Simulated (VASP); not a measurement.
Crystal: RuN.

```
Ru N
1.0
     2.98280    0.00000    0.00000
    -1.49140    2.58318    0.00000
     0.00000    0.00000    2.91107
Ru N
1 1
Cartesian
  0.0000 0.0000 0.0000
  1.4914 0.8611 1.4555
```

The cell comes from a database or a generator and needn't be the stable form of this composition.

Base run:

| Property | Result |
| --- | --- |
| Program | VASP 6.6.1 |
| Functional | PBEsol |
| Potentials or basis | VASP PAW PBE potentials, release 64 (Ru_pv, N) |
| Cutoff | 520 eV |
| k mesh | 7 × 7 × 6 |
| Occupations | gaussian, width 0.05 eV |
| Spin | collinear spin, random start |
| Starting moments | [0.77, 0.0] μB |
| Hubbard terms | Ru d U = 5 eV |

Its results: band gap on the k mesh none (metal or under the smearing width); pressure -9.9 GPa; net moment 2.86 μB per cell; site moments Ru +2.82; N +0.03 μB.

Question: The run is repeated on the same cell with these changes: hubbard terms from Ru d U = 5 eV to Ru d U = 7 eV; moments at the start from [0.77, 0.0] to [0.31, 0.0]. What comes out?

Answer: Band gap on the k mesh none (metal or under the smearing width); pressure -3.4 GPa; net moment 3.01 μB per cell; site moments Ru +3.10; N -0.05 μB.

Caveats: the PAW data sets were made with another functional, which shifts forces and pressure a little.

Time and hardware: two timed runs behind this (PBEsol+U single point; inputs of 2 atoms) took 16 s of wall time each, on one MPI rank of Intel Xeon 6975P-C (Granite Rapids). Launch command: `mpirun -np 1 vasp_std > vasp.out`. The hosts were shared, so the times are rough.
